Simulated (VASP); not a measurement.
A run of VASP 6.6.1 is set up as follows.

File INCAR:

```
SYSTEM = In2SbAs
PREC     = Accurate       ! precision mode
ENCUT    = 300            ! plane-wave cutoff, eV
EDIFF    = 1E-6           ! SCF threshold, eV
ISMEAR   = 0              ! smearing method
SIGMA    = 0.02           ! smearing width, eV
LREAL    = .FALSE.        ! projectors in reciprocal space
LASPH    = .TRUE.         ! aspherical terms in the spheres
NELM     = 100            ! most SCF steps
ALGO     = Normal         ! electronic algorithm
ISIF     = 2              ! what is computed and relaxed
LWAVE    = .FALSE.        ! write WAVECAR
LCHARG   = .FALSE.        ! write CHGCAR
NBANDS   = 86             ! bands
KPAR     = 4
```

File KPOINTS:

```
regular mesh
0
G
  3 3 2
  0 0 0
```

Contents of POSCAR:

```
In2SbAs                                 
1.0
   -3.0945007376     -6.2495137081     -3.1164186546
   -6.2016043682      3.1277244660      3.1229888184
   -0.0022028640      6.2632519436     -6.2581107956
  In              Sb              As            
     8     4     4
Direct
     0.6407278024959426    0.4526244821749251    0.6601043075347194
     0.1147131741870178    0.2012758274300072    0.7786545622619940
     0.6407278024959426    0.4526244821749251    0.1601043075347193
     0.1147131741870178    0.2012758274300072    0.2786545622619942
     0.6094782880898695    0.9219137415497055    0.9022936781851173
     0.6094782880898695    0.9219137415497055    0.4022936781851174
     0.1351095053325668    0.6753347623755086    0.5336255268731024
     0.1351095053325668    0.6753347623755086    0.0336255268731025
     0.5010185153567874    0.2537078639071272    0.8753441505719182
     0.5010185153567874    0.2537078639071272    0.3753441505719185
     0.9955174247348615    0.9929742117184209    0.4990255600737110
     0.9955174247348615    0.9929742117184209    0.9990255600737112
     0.4985720194109532    0.7442033291642282    0.6247172303809000
     0.0048632703920010    0.5079657816800770    0.7512349841185372
     0.4985720194109532    0.7442033291642282    0.1247172303809000
     0.0048632703920010    0.5079657816800770    0.2512349841185373
```

The input KPOINTS_OPT:

```
path XGY,LGZ,NGM,RG
15
line-mode
reciprocal
 0.0000000000  0.0000000000 -0.5000000000  X
 0.0000000000  0.0000000000  0.0000000000  G

 0.0000000000  0.0000000000  0.0000000000  G
 0.0000000000  0.5000000000  0.0000000000  Y

 0.0000000000  0.5000000000 -0.5000000000  L
 0.0000000000  0.0000000000  0.0000000000  G

 0.0000000000  0.0000000000  0.0000000000  G
 0.5000000000 -0.5000000000  0.0000000000  Z

 0.5000000000 -0.5000000000 -0.5000000000  N
 0.0000000000  0.0000000000  0.0000000000  G

 0.0000000000  0.0000000000  0.0000000000  G
 0.5000000000  0.0000000000  0.0000000000  M

 0.5000000000  0.0000000000 -0.5000000000  R
 0.0000000000  0.0000000000  0.0000000000  G
```

Potentials or basis: VASP PAW LDA potentials, release 64 (In_d, Sb, As).

Launch:

```sh
$ cat potpaw_LDA.64/In_d/POTCAR potpaw_LDA.64/Sb/POTCAR potpaw_LDA.64/As/POTCAR > POTCAR
$ mpirun -np 8 vasp_std > vasp.out
```

**Question.** Estimate the largest force.

**Answer.** 0.016 eV/Å.

**Question.** Predict the pressure.

**Answer.** 0.1 GPa.

Forces on the atoms (eV/Å):
```
In   0.012 -0.008 -0.007
In   0.003 -0.007 -0.005
In   0.012 -0.008 -0.007
In   0.003 -0.007 -0.005
In   0.003 -0.001 -0.003
In   0.003 -0.001 -0.003
In  -0.008  0.001 -0.001
In  -0.008  0.001 -0.001
Sb   0.000  0.003  0.004
Sb   0.000  0.003  0.004
Sb  -0.005  0.003  0.004
Sb  -0.005  0.003  0.004
As  -0.009  0.005  0.005
As   0.004  0.003  0.004
As  -0.009  0.005  0.005
As   0.004  0.003  0.004
```

Caveat: the k mesh is coarse (spacing up to 0.37 Å⁻¹), so the values aren't converged.

Time and hardware: the LDA band structure behind this (16 atoms in its input) took 6.4 min of wall time on 8 MPI ranks of AMD EPYC 7R13 (Zen 3). The host was shared, so the time is rough.
